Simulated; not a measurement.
## AcTlO₂ (NaFeO2-type structure)

The computed numbers are results of PBEsol, scalar-relativistic (no spin polarisation) in a plane-wave PAW code at 600 eV, 8×8×8 k-mesh, Gaussian smearing of 0.05 eV; PAW files: the program's generated set soft_2.

```
Tl Ac O
1.0
     1.92800    1.11313    6.24874
    -1.92800    1.11313    6.24874
     0.00000   -2.22627    6.24874
Tl Ac O
1 1 2
Direct
  0.50000 0.50000 0.50000
  0.00000 0.00000 0.00000
  0.27096 0.27096 0.27096
  0.72904 0.72904 0.72904
```

The start was a prototype's sites filled with these elements, not a measured cell.

Cell and atoms are those of this level's equilibrium.

The cell has space group R-3m (read at 0.01 Å). In it the stress is -0.02, -0.02, 0.01, 0.00, 0.00, 0.00 GPa and the largest force component 0.001 eV/Å. Each change below starts from this cell, without further relaxation. Stress is in GPa, positive in compression, in the order xx, yy, zz, yz, xz, xy; energies are counted from the cell above.

Q: What happens when atom 1 (Tl) is moved by 0.20 Å along z?

A: The energy changes by 57.1 meV per cell, and the force on it along the shift is -0.578 eV/Å (−F/u = 2.89 eV/Å²). Stress: 0.37, 0.37, 0.43, 0.00, 0.00, 0.00.
```
atom  Fx (eV/Å)     Fy      Fz
 Tl1      0.000  0.000  -0.578
 Ac2      0.000  0.000   0.941
  O3      0.000  0.000  -0.118
  O4      0.000  0.000  -0.246
```
In a harmonic crystal the energy would rise by −½F·u = ½ × 2.89 × 0.20² eV = 57.8 meV, which matches.

Q: What stress follows from an engineering strain of -1 % in yz, atoms carried along?

A: 0.08, -0.10, 0.01, 0.36, 0.00, 0.00 GPa; the energy changes by 0.9 meV per cell.
| atom | Fx (eV/Å) | Fy | Fz |
| --- | --- | --- | --- |
| Tl1 | 0.000 | 0.000 | 0.000 |
| Ac2 | 0.000 | 0.000 | 0.000 |
| O3 | 0.000 | -0.047 | 0.001 |
| O4 | 0.000 | 0.047 | -0.001 |
The change of the stress over the strain gives a clamped-atom stiffness of about 36 GPa for this component.

 Spin–orbit coupling, which matters for such heavy elements, is left out.

Time and hardware: 3 timed runs behind this (PBEsol single point; inputs of 4 atoms) took 9.4 to 20 s of wall time each, on 4 threads of Arm Neoverse V1. Launch command: `dft run input.yaml --threads 4 --pin off --max-ram 4096MiB --backend cpu --events-out ev --progress --plain --runs-dir out`. The hosts were shared, so the times are rough. The program was a development build.
